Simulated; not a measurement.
ThPb3 single point

Input file of the program:

```yaml
crystal:
  lattice:
    - [4.93230027, -0.06159679, -0.06648378]
    - [-0.06159679, 4.80052734, -0.03784303]
    - [-0.06648378, -0.03784303, 4.82261726]
  atoms:
    - { symbol: Pb, position: [0.977714, 0.493192, 0.471716] }
    - { symbol: Pb, position: [0.435349, 0.981443, 0.505719] }
    - { symbol: Pb, position: [0.459281, 0.493826, 0.030688] }
    - { symbol: Th, position: [0.055917, 0.035971, 0.006288] }
kpoints:
  mp_grid: { grid: [4, 4, 4], shift: [0.5, 0.0, 0.5] }
magnetization:
  spin_polarized: false
scf:
  occupations: { method: fermi_dirac }
  lower_state_search: "off"
  max_iter: 200
hamiltonian:
  pseudopotentials: { kind: paw }
  xc: r2scan
basis:
  ecutwfc: 500
  fft_grid_basis: typed
output:
  forces: true
  stress: true
  eigenvalues: true
  bader: true
  populations: true
  elf: true
  write_potential: true
  volumetric_format: npy
  dos:
    e_range: [-12, 8]
    de: 0.05
    projected: { site_lists: { Pb: [Pb], Th: [Th] } }
checkpoint:
  read: saved_state
```

The run starts from an earlier solution of this cell. 

Parts of the output:

```
SCF iter   1: F=-49007.2061 eV  Δρ=7.53e-4  dr2=1.80e-4  dr2_τ=2.05e-3
SCF iter   2: F=-49007.2067 eV  Δρ=4.01e-4  dr2=6.94e-5  dr2_τ=2.21e-5
SCF iter   3: F=-49007.2067 eV  Δρ=6.26e-5  dr2=5.68e-6  dr2_τ=4.52e-7
SCF iter   4: F=-49007.2067 eV  Δρ=2.55e-5  dr2=7.01e-7  dr2_τ=5.48e-8
SCF iter   5: F=-49007.2067 eV  Δρ=7.90e-6  dr2=1.03e-7  dr2_τ=2.33e-9
SCF iter   6: F=-49007.2067 eV  Δρ=2.49e-6  dr2=1.10e-8  dr2_τ=3.03e-10
Free energy (F): -49007.2067 eV
Harris-Foulkes:  -49007.2067 eV  (|F-HF|=9.03e-9)
Internal energy: -49007.0737 eV  (E = F + TS)
E sigma→0 (E₀):  -49007.1402 eV
Entropy (-TS):   -0.1330 eV (-33.254 meV/atom)
Fermi energy:    13.5334 eV
--- Stress (GPa, compression-positive) ---
        7.9445       3.0219       0.3577
        3.0219       7.0683       1.2636
        0.3577       1.2636       8.5333
  P = ⅓ Tr σ = 7.8487 GPa (78.487 kbar)
--- Löwdin populations: 4 sites ---
  site symbol       q [e]
     0     Pb     14.0369
     1     Pb     13.9379
     2     Pb     13.9509
     3     Th     11.9079
  spilling = 0.0031 (of n_electrons = 54.0000)
--- Bader charges: 4 sites ---
  site symbol  charge [e]  shift [e]
     0     Pb     -0.5516     0.0000
     1     Pb     -0.4537     0.0000
     2     Pb     -0.4675     0.0000
     3     Th      1.4729     0.0000
```

Absolute energies hang on the potentials; compare differences alone.

Origin: a known structure type with other elements, at an estimated volume, so it need not be a known compound. Caveats: many states at the Fermi level without spin polarisation, so a magnetic state may lie lower; the k mesh is coarse if the cell is a metal; atoms or cell far from equilibrium.

The run behind this (4 atoms in its input) took 54 s of wall time on one thread (processor not recorded). The program was a development build.
